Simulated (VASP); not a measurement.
A run of VASP 6.6.1 is set up as follows.

The input INCAR:

```
  PREC = Accurate
  ENCUT = 520
  EDIFF = 1E-6
  ISMEAR = 0
  SIGMA = 0.05
  LREAL = False
  LASPH = True
  NELM = 100
  ALGO = Normal
  ISIF = 2
  LWAVE = False
  LCHARG = True
  LDIPOL = True
  IDIPOL = 3
  DIPOL = 0.5 0.5 0.374
  GGA = PE
  IVDW = 12
  LELF = True
  LVHAR = True
  LVACPOTAV = True
  NBANDS = 26
```

File KPOINTS:

```
regular mesh
0
Gamma
  9 9 1
```

POSCAR

```
GaP
1.0
    3.8810979877      0.0000000000      0.0000000000
   -1.9405489939      3.3611294519      0.0000000000
    0.0000000000      0.0000000000     18.2908083458
Ga P
2 2
Direct
    0.3333333333      0.6666666667      0.2676428554
    0.6666666667      0.3333333333      0.5013889038
    0.6666666667      0.3333333333      0.2460252119
    0.3333333333      0.6666666667      0.4797712604
```

Potentials or basis: VASP PAW PBE potentials, release 64 (Ga_d, P).

Launch:

```console
$ cat potpaw_PBE.64/Ga_d/POTCAR potpaw_PBE.64/P/POTCAR > POTCAR
$ mpirun -np 1 vasp_std > vasp.out
```

**Question.** Estimate the ionisation potential of the upper face.

**Answer.** 4.00 eV.

**Question.** What does it give for the largest force?

**Answer.** 0.135 eV/Å.

**Question.** Predict the dispersion energy per atom.

**Answer.** -0.171 eV.

Forces on the atoms (eV/Å):
```
Ga   0.000  0.000  0.135
Ga   0.000  0.000 -0.070
P    0.000  0.000  0.017
P    0.000  0.000 -0.082
```

Timing: the PBE+D3(BJ) single point behind this (4 atoms in its input) took 75 s on one MPI rank of Intel Xeon 6975P-C (Granite Rapids). The host was shared, so the time is rough.
